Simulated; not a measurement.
**Quadrupolar parameters in TaNO at a changed volume**

The cell is an entry of the Crystallography Open Database (COD), relaxed with PBE at fixed cell and then changed (volume scaled by 0.96).

Space group P2_1/c (No. 14); a = 4.9226, b = 4.9817, c = 5.1297 Å, β = 99.80°.

```csv
site,Wyckoff,site symmetry,x,y,z
Ta,4e,1,0.2938,0.0457,0.2159
N,4e,1,0.4429,0.7559,0.4798
O,4e,1,0.0621,0.3258,0.3467
```

One atom of each set is listed.

All values are calculated (DFT, PBE, plane waves and PAW (field gradients read without the response of the frozen cores, which leaves them typically 4 to 6 % off), scalar-relativistic, 420 eV cutoff, Γ-centred 4×4×4 k-points, Fermi–Dirac smearing 0.02 eV), not measured.

Conventions: |V_zz| ≥ |V_yy| ≥ |V_xx|, η = (V_xx − V_yy)/V_zz, C_Q = eQV_zz/h. ν_Q = 3|C_Q|/[2I(2I − 1)].

¹⁸¹Ta: I = 7/2, Q = 3170 mb; 14N: I = 1, Q = 20.44 mb; ¹⁷O: I = 5/2, Q = -25.58 mb. Quadrupole moments are those of Pyykkö's year-2017 table.

```
site  atoms                             first shell  C_Q (MHz)     η  ν_Q (MHz)
  Ta      4  3 O at 1.99–2.14 Å, 4 N at 2.03–2.14 Å       -982  0.75       70.1
   N      4                     4 Ta at 2.03–2.14 Å      0.600  0.49      0.900
   O      4                     3 Ta at 1.99–2.14 Å       1.68  0.89      0.252
```

Without spin–orbit coupling the gradients at and beside Ta can be off by some per cent, at some sites by more. At this changed cell the PBE pressure is 16 GPa. The atoms aren't relaxed in the changed cell (largest force 0.3 eV/Å).

Hardware: 1 thread of Intel Xeon Platinum 8375C CPU @ 2.90GHz (Ice Lake) (x86_64; 8 cores open to the job, memory cap 3.0 GiB, no GPU), a shared host with a load of 0.7 a core. Wall time 14 s, CPU time 14 s, peak memory 0.54 GiB.
